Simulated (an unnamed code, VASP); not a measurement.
# MgO: VASP beside the unnamed code

File INCAR:

```
  PREC = Accurate
  ENCUT = 520
  EDIFF = 1E-7
  ISMEAR = 0
  SIGMA = 0.05
  LREAL = F
  LASPH = T
  NELM = 100
  ALGO = Normal
  ISIF = 2
  LWAVE = F
  LCHARG = T
  LDIPOL = T
  IDIPOL = 3
  DIPOL = 0.5 0.5 0.258
  GGA = PE
  IVDW = 12
  LELF = T
  LVHAR = T
  LVACPOTAV = T
  NBANDS = 11
```

File KPOINTS:

```
Automatic mesh
0
Gamma
  9 9 1
```

Contents of POSCAR:

```
MgO
1.0
    3.2945171172      0.0000000000      0.0000000000
   -1.6472585586      2.8531355167      0.0000000000
    0.0000000000      0.0000000000     15.5000000000
Mg O
1 1
Direct
    0.3333333333      0.6666666667      0.2580645161
    0.6666666667      0.3333333333      0.2580645161
```

Input for the unnamed code:

```yaml
crystal:
  lattice:
    - [3.2945170974, 0.0, 0.0]
    - [-1.6472585487, 2.8531354995, 0.0]
    - [0.0, 0.0, 15.5]
  atoms:
    - { symbol: Mg, position: [0.3333333333, 0.6666666667, 0.2580645161] }
    - { symbol: O, position: [0.6666666667, 0.3333333333, 0.2580645161] }
basis:
  ecutwfc: 420
kpoints:
  mp_grid: { grid: [9, 9, 1] }
hamiltonian:
  xc: pbe
  pseudopotentials: { kind: paw, paw: { folder: soft_1 } }
  dispersion: d3bj
scf:
  occupations: { method: gaussian, width: 0.05 }
output:
  forces: true
  eigenvalues: true
efield:
  axis: 3
  dipole_correction: true
  ramp_width: 0.04
```

Alike in both runs: task single point; functional PBE; dispersion D3(BJ); k mesh 9 × 9 × 1; occupations gaussian, width 0.05 eV; no spin polarisation.

|  | VASP | unnamed code |
| --- | --- | --- |
| version | VASP 6.6.1 | unnamed code |
| potentials or method | VASP PAW PBE potentials, release 64 (Mg, O) | scalar-relativistic, plane waves, PAW |
| plane-wave cutoff (eV) | 520 | 420 |
| valence electrons in the cell | 8 | 16 |

The unnamed code gave:

| Item | Value |
| --- | --- |
| gap on the k mesh at the Fermi level (eV) | 3.40 |
| least direct gap on the mesh (eV) | 3.71 |

Question: What did VASP give for the same quantities?

Answer: gap on the k mesh at the Fermi level (eV): 3.38; least direct gap on the mesh (eV): 3.71.

The two sets of potentials don't hold the same shells in valence.
